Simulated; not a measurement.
# ¹²¹Sb nuclear quadrupole resonance in Th3Sb4

Cell: an entry of the Crystallography Open Database (COD), its atoms then relaxed with PBE in this cell.

```cif
data_Th3Sb4
_symmetry_space_group_name_H-M 'I-43d'
_symmetry_Int_Tables_number 220
_cell_length_a 9.3720
_cell_length_b 9.3720
_cell_length_c 9.3720
_cell_angle_alpha 90.000
_cell_angle_beta 90.000
_cell_angle_gamma 90.000
loop_
_atom_site_label
_atom_site_type_symbol
_atom_site_symmetry_multiplicity
_atom_site_Wyckoff_symbol
_atom_site_fract_x
_atom_site_fract_y
_atom_site_fract_z
Th Th 12 a 0.3750 0.0000 0.2500
Sb Sb 16 c 0.0799 0.0799 0.0799
```

One atom of each set is listed; the run and its k-mesh use a cell of 14 atoms with edges of 8.12, 8.12, 8.12 Å.

The numbers come from a DFT calculation (PBE, plane waves and PAW, with spin–orbit coupling, 420 eV cutoff, Γ-centred 5×5×5 k-points, Fermi–Dirac smearing 0.05 eV).

¹²¹Sb: I = 5/2, Q = -543.0 mb (year-2017 value). Static lattice, zero field.

(1) The simulated lines lie at 6.80, 13.6 MHz. What are |C_Q|, η and |V_zz| at Sb?

Results:

(1) For I = 5/2 and η = 0 the lines are 3|C_Q|/20 and twice that; η pulls their ratio below 2. Here |C_Q| = 45.3 MHz, η = 0.00 and |V_zz| = 3.45 × 10²¹ V/m². The calculation gives V_zz negative; the lines don't show the sign. The site has 6 Th at 3.21–3.28 Å, 3 Sb at 3.52 Å.

An axis of threefold or higher order runs through Sb, so V_zz lies along it and η is zero.

The run finds no gap above 0.1 eV (a metal, or nearly one), so the gradients can move by 10 % or more with the k-mesh. With these PAW files V_zz is typically within 2 to 3 % of all-electron values, but misses above 10 % occur on Sb. Semilocal functionals make gaps too small and can close them, so the real compound need not be a metal.

Hardware: 1 thread of Arm Neoverse V2 (aarch64; 8 cores open to the job, memory cap 3.0 GiB, no GPU), a shared host with a load of 0.4 a core. Wall time 16 min, CPU time 16 min, peak memory 3 GiB.
